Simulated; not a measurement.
Below is a relaxed structure of TaAs. The cell was found from a structure generator's guess, not taken from experiment.

Level of theory: DFT PBE+D3(BJ), scalar-relativistic, plane waves, PAW. Cutoff 420 eV, Γ-centred mesh, Gaussian smearing, no spin polarisation.

```
Ta As
1.0
     4.37706    0.00000    0.00000
    -2.18853    3.79065    0.00000
     0.00000    0.00000    5.12543
Ta As
2 2
Direct
  0.66667 0.33333 0.75000
  0.33333 0.66667 0.25000
  0.33333 0.66667 0.75000
  0.66667 0.33333 0.25000
```

Formation energies are uncorrected and refer to the elements' standard structures at the same level.

**Question.** Find its symmetry and describe it.

**Answer.** P6_3/mmc (No. 194). Conventional cell: a = 4.377 Å, c = 5.125 Å. Ta has 5 As at 2.53–2.56 Å; As has 5 Ta at 2.53–2.56 Å.

**Question.** How far does it lie from the elements in energy?

**Answer.** +0.17 eV/atom. A positive value: parting into the elements would lower its energy.

**Question.** Is it a metal?

**Answer.** Yes, bands cross the Fermi level on the 12×12×10 mesh.

The last run used a 12×12×10 mesh (in the run's order of axes) for its 4-atom cell and Gaussian smearing of 0.10 eV. Spin–orbit coupling, which can matter for Ta, is left out. Symmetry constrained the relaxation, so the result can be a saddle point.

Wall-clock times with 4 atoms in the input, where recorded: PBE+D3(BJ) single point, 4.4 s; PBE+D3(BJ) cell relaxation (3 runs), 14 to 67 s each. They ran on one thread of Intel Xeon Platinum 8259CL (Skylake/Cascade Lake). Each time covers all that its run computed. The hosts were shared, and the program was a development build.
